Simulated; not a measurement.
# LaN in the PbO-type structure

The computed numbers are results of PBE, scalar-relativistic (no spin polarisation) in a plane-wave PAW code at 420 eV, 8×8×10 k-mesh, Gaussian smearing of 0.05 eV; PAW files: the program's generated set soft_2.

```cif
data_structure
_symmetry_space_group_name_H-M 'P 1'
_symmetry_Int_Tables_number 1
_cell_length_a 4.4572
_cell_length_b 4.4572
_cell_length_c 3.7714
_cell_angle_alpha 90.000
_cell_angle_beta 90.000
_cell_angle_gamma 90.000
_cell_volume 74.93
loop_
_atom_site_label
_atom_site_type_symbol
_atom_site_fract_x
_atom_site_fract_y
_atom_site_fract_z
_atom_site_occupancy
La1 La 0.50000 0.00000 0.25985 1
La2 La 0.00000 0.50000 0.74015 1
N1 N 0.00000 0.00000 0.00000 1
N2 N 0.50000 0.50000 0.00000 1
```

The start was a prototype's sites filled with these elements. The Crystallography Open Database lists the compound in space group Fm-3m (rock salt), so this is a trial structure.

Cell and atoms are those of this level's equilibrium.

```json
{"Space group": "P4/nmm (No. 129)", "Volume": "18.73 Å³/atom", "Band gap": "1.70 eV", "Smallest direct gap": "2.00 eV", "Bader charges": "La 1.65; N -1.65 e", "f electrons (orthogonalised atomic orbitals)": "La 0.32", "Formation energy from the elements (0 K, uncorrected)": "-1.17 eV/atom", "Bulk modulus (Birch–Murnaghan)": "40 GPa", "Elastically stable": "no (eigenvalue of -125 GPa)"}
```

Formal charges La³⁺, N³⁻ balance and leave closed shells on every ion, so a band insulator is expected, and the gap is 1.70 eV.

Bader charges against formal ones: La +1.65 (+3), N −1.65 (−3). The cations give up 55 % of the formal charge; Bader charges stay under formal ones because the anions' density reaches into the cations' basins, the more so the higher the formal charge and the softer the anion.

Kohn–Sham gaps of semilocal functionals lie under measured ones, often by a third or more. The equation of state has an unusual shape (B0′ outside 2.8 to 7.5), so B0 is less sure. Spin–orbit coupling, which matters for such heavy elements, is left out.

Wall time of the runs with 4 atoms in the input, where recorded: PBE fixed-volume relaxation (7 runs), 16 to 26 s each; PBE single point, 24 s; PBE elastic-constant run, 4 min. They ran on 2 threads of Arm Neoverse V2. Launch command: `dft run input.yaml --threads 2 --pin off --max-ram 2662MiB --backend cpu --events-out ev --progress --plain --runs-dir out`. This isn't a like-for-like benchmark. The hosts were shared, so the times are rough. The program was a development build.
